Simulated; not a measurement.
# MgZnO2: the band gap up the ladder of functionals

The task here is to estimate one member of a computed series from the others.

Code: an electronic-structure code. PAW datasets, plane waves. No spin polarisation. The prototype was imposed, so other structures may be more stable.

## The system as given

The cell was relaxed beforehand with r2SCAN.

Space group R3m (No. 160), trigonal; a = 3.228 Å, c = 15.709 Å in the conventional setting, 11.81 Å³ an atom. Near Mg stand 4 O at 1.96–1.97 Å; near Zn stand 4 O at 1.97–1.98 Å; near O stand 3 Mg at 1.96 Å and 1 Zn at 1.97 Å; near O stand 1 Mg at 1.97 Å and 3 Zn at 1.98 Å.

Structure file:

```cif
data_structure
_symmetry_space_group_name_H-M 'R3m:H'
_symmetry_Int_Tables_number 160
_cell_length_a 3.2275
_cell_length_b 3.2275
_cell_length_c 15.7092
_cell_angle_alpha 90.000
_cell_angle_beta 90.000
_cell_angle_gamma 120.000
_cell_volume 141.72
loop_
_atom_site_label
_atom_site_type_symbol
_atom_site_symmetry_multiplicity
_atom_site_Wyckoff_symbol
_atom_site_fract_x
_atom_site_fract_y
_atom_site_fract_z
_atom_site_occupancy
Mg1 Mg 3 a 0.66667 0.33333 0.33209 1
Zn1 Zn 3 a 0.33333 0.66667 0.16745 1
O1 O 3 a 0.33333 0.66667 0.29283 1
O2 O 3 a 0.00000 0.00000 0.12430 1
```

Set-up of the first run:

File input.yaml:

```yaml
crystal:
  lattice:
    - [1.6137582993, 0.9317037885, 5.2363836475]
    - [-1.6137582993, 0.9317037885, 5.2363836475]
    - [0.0, -1.863407577, 5.2363836475]
  atoms:
    - { symbol: Mg, position: [1.0012442518, 0.0012442518, 0.0012442518] }
    - { symbol: Zn, position: [0.4992156378, 0.4992156378, 0.4992156378] }
    - { symbol: O, position: [0.3738383407, 0.3738383407, 0.3738383407] }
    - { symbol: O, position: [0.8757017696, 0.8757017696, 0.8757017696] }
kpoints:
  mp_grid: { grid: [10, 10, 10] }
  band_path:
    path:
      - [[0.0, 0.0, 0.0], [-0.5, -0.5, -0.5], [-0.5, -0.1877724535189, -0.8122275464811]]
      - [[-0.1877724535189, 0.1877724535189, -0.5], [5.182700854084e-17, -8.953097730198e-17, -0.5], [0.0, 0.0, 0.0], [-1.677878973639e-17, 0.3438862267594, -0.3438862267594]]
      - [[-0.3438862267594, -1.333955466307e-17, -0.6561137732406], [-0.5, -6.225397181826e-19, -0.5], [0.0, 0.0, 0.0]]
    npoints: 10
hamiltonian:
  xc: pbe
scf:
  occupations: { method: fermi_dirac, width: 0.02 }
  n_extra_bands: 5
output:
  forces: true
  stress: true
  eigenvalues: true
```

Started as:

```
> dft run input.yaml --threads 2 --pin off --max-ram 2211MiB --backend cpu --events-out ev --progress --plain --runs-dir out
```

Steps of the session up to this table: PBE band path; r2SCAN; Single point with HSE06; PBE0 at the same geometry.

One of the session's tables, all rows but one given; the rest of the session is left out.

| level | gap (eV) |
| --- | --- |
| PBE | 1.72 |
| r2SCAN | ? |
| HSE06 | 3.41 |
| PBE0 | 4.11 |

Q: Estimate the row for r2SCAN from the others.

The run gave: gap (eV): 2.22. In the column «gap (eV)» it lies between PBE (1.72) and HSE06 (3.41).

Meshes: PBE 10×10×10, r2SCAN 10×10×10, HSE06 6×6×6, PBE0 6×6×6

What this shows: The gap runs from 1.72 eV (PBE) to 4.11 eV (PBE0). PBE reaches 51 % of the HSE06 value, and r2SCAN 65 %. PBE0 lies 0.70 eV above HSE06, which differs from it by screening the long-range exchange.

To keep in mind: Warnings in the runs' records: stress exchange threshold loose, stress scf threshold loose.

Wall-clock times with 4 atoms in the input: PBE band structure, 7.8 s; r2SCAN single point, 19 s; PBE0 single point, 1.8 min; HSE06 single point, 1.9 min. They ran on 2 threads of Arm Neoverse V2. The times give a sense of scale, and aren't a controlled comparison. The hosts were shared with other jobs. The program was a development build.
